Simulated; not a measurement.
A relaxed cell of AlV3N4 is given with its symmetry left out. The cell was found from a structure generator's guess, not taken from experiment.

All numbers below come from an electronic-structure code, DFT PBE, scalar-relativistic, plane waves, PAW. Cutoff 420 eV, Γ-centred mesh, Gaussian smearing, no spin polarisation.

```yaml
crystal:
  lattice:
    - [2.76568, 0.00000, 0.00000]
    - [-1.38284, 2.39515, 0.00000]
    - [0.00000, 0.00000, 10.48099]
  atoms:
    - { symbol: Al, position: [0.66667, 0.33333, 0.50000] }
    - { symbol: V, position: [0.66667, 0.33333, 0.00000] }
    - { symbol: V, position: [0.66667, 0.33333, 0.25124] }
    - { symbol: V, position: [0.66667, 0.33333, 0.74876] }
    - { symbol: N, position: [0.33333, 0.66667, 0.12583] }
    - { symbol: N, position: [0.33333, 0.66667, 0.37753] }
    - { symbol: N, position: [0.33333, 0.66667, 0.62247] }
    - { symbol: N, position: [0.33333, 0.66667, 0.87417] }
```

Formation energies are uncorrected and refer to the elements' standard structures at the same level (N₂ as a molecule).

Q: Find its symmetry and describe it.

A: P-6m2 (No. 187), with Al and V ordered on tungsten carbide sites. Conventional cell: a = 2.766 Å, c = 10.481 Å. Al has 6 N at 2.05 Å and 2 V at 2.61 Å; V on a site of symmetry -6m2 has 6 N at 2.07 Å and 8 V at 2.63–2.77 Å; V on a site of symmetry 3m has 6 N at 2.07 Å, 1 Al at 2.61 Å and 7 V at 2.63–2.77 Å; N on its first site is surrounded by 6 V at 2.07 Å; 1 more site not described.

Q: What is its formation energy per atom?

A: −0.99 eV/atom. A negative formation energy is needed for stability but isn't enough: competing phases decide.

Q: Is it a metal?

A: There is no gap on the 18×18×4 mesh, but valence and conduction bands overlap by only 0.10 eV, so at this level it is a semimetal.

The last run used an 18×18×4 mesh (in the run's order of axes) for its 8-atom cell and Gaussian smearing of 0.10 eV. The zero gap may come from the functional, which often closes small gaps, or the cell may be a true semimetal. Trial moments died out on the coarse mesh, so the last step has no spin; another magnetic start might hold. A structure relaxed within its symmetry needn't be a true minimum.

Wall times with 8 atoms in the input, where recorded: PBE single point, 48 s; PBE cell relaxation (2 runs), 3.8 to 4.2 min each. They ran on one thread of Intel Xeon at 2.5 GHz (Skylake/Cascade Lake). Launch command: `dft run input.yaml --threads 1 --pin off --max-ram 2560MiB --backend cpu --events-out ev --progress --plain --runs-dir out`. The times give a sense of scale, and aren't a controlled comparison. The hosts were shared, and the program was a development build.
